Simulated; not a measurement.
The calculation used DFT PBE, scalar-relativistic, plane waves, PAW. All cells share a 420 eV cutoff and Γ-centred k meshes spaced at most about 0.3 Å⁻¹ (about 0.25 or finer for metals, 2π included). No spin polarisation.

All energies are static (0 K, no zero-point motion).

Problem. Order these relaxed structures of Si3Sn by energy, lowest first, with the energy over the lowest of them.
A.

```xyz
4
Lattice="3.9035 0.0000 0.0000 0.0000 3.9035 0.0000 0.0000 0.0000 4.8952" Properties=species:S:1:pos:R:3 pbc="T T T"
Si    0.0000    1.9517    2.4476
Si    1.9517    0.0000    2.4476
Si    1.9517    1.9517    0.0000
Sn    0.0000    0.0000    0.0000
```

B.

```xyz
4
Lattice="3.5692 0.0000 0.0000 -1.7846 3.0910 0.0000 0.0000 0.0000 7.1394" Properties=species:S:1:pos:R:3 pbc="T T T"
Si    0.0000    2.0607    4.9644
Si    0.0000    2.0607    2.1750
Si    1.7846    1.0303    3.5697
Sn    1.7846    1.0303    0.0000
```

Solution. B (0 meV/atom), A (248 meV/atom). Forms: B P-6m2; A P4/mmm. Counting Si atoms around Sn (those within 1.25 times the shortest such distance or 1.15 times the sum of covalent radii; a plus sign parts nearer from farther groups; the shortest distance is added where it is long for a bond): B has Sn 6+2 from 3.0 Å; A has Sn 4+8. Both come from invented guesses. The lowest form computed isn't among them: it has space group P4/nmm (No. 129), 20.7 Å³/atom and lies 18 meV/atom below the best shown. Even the lowest of the cells shown lies +0.37 eV/atom against the elements.

Cells relaxed within their symmetry can be saddle points. Some structure types and database cells were kept out of the candidates from the start, so a known form may be missing.
